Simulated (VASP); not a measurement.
The system is RbH3O2.

```
CELL_PARAMETERS angstrom
4.17696 0.00000 0.00000
-2.08848 3.61735 0.00000
0.00000 0.00000 4.51119
ATOMIC_POSITIONS crystal
Rb 0.00000 0.00000 0.50000
H 0.50000 0.50000 0.00000
H 0.00000 0.50000 0.00000
H 0.50000 0.00000 0.00000
O 0.66667 0.33333 0.80115
O 0.33333 0.66667 0.19885
```

The cell was built by a generator and needn't be a form met in nature.

```yaml
Program: VASP 6.6.1
Task: relaxation of cell and atoms
Functional: PBEsol
Potentials_or_basis: VASP PAW PBE potentials, release 64 (Rb_sv, H, O)
Cutoff: 600 eV
k_mesh: 6 × 6 × 6
Occupations: fermi-dirac, width 0.03 eV
Spin: no spin polarisation
```

At the start: pressure -14.6 GPa; volume 11.36 Å³/atom.

**Question.** How do energy, volume and symmetry change on relaxing?

**Answer.** Over 12 steps the energy falls by 493.0 meV/atom and the volume is 10.26 Å³/atom (-9.7 %); space group P-3m1 (No. 164, to 0.05 Å).

The path:
```tsv
step	energy change (eV)	largest force (eV/Å)	pressure (GPa)	volume (Å³)
1	0.0000	5.0123	-14.57	68.16
2	-2.4385	2.3860	-3.91	58.47
3	-2.7485	0.5173	7.20	54.01
4	-2.7515	0.6641	6.17	54.34
5	-2.8774	0.4381	2.97	57.00
6	-2.9510	0.2072	-1.24	61.92
7	-2.9511	0.2127	-1.09	61.72
8	-2.9572	0.0194	0.36	61.28
9	-2.9574	0.0155	0.13	61.34
10	-2.9575	0.0124	0.07	61.43
11	-2.9577	0.0056	-0.09	61.62
12	-2.9577	0.0043	0.00	61.58
```

Final structure:
```
CELL_PARAMETERS angstrom
4.05085 0.00000 0.00000
-2.02543 3.50814 0.00000
0.00000 0.00000 4.33302
ATOMIC_POSITIONS crystal
Rb 0.00000 0.00000 0.50000
H 0.50000 0.50000 0.00000
H 0.00000 0.50000 0.00000
H 0.50000 0.00000 0.00000
O 0.66667 0.33333 0.91701
O 0.33333 0.66667 0.08299
```

Caveat: the PAW data sets were made with another functional, which shifts forces and pressure a little.

Time and hardware: the PBEsol cell relaxation behind this (6 atoms in its input) needed 2 min of wall time on one MPI rank of Intel Xeon 6975P-C (Granite Rapids). Launch command: `mpirun -np 1 vasp_std > vasp.out`. The host was shared, so the time is rough.
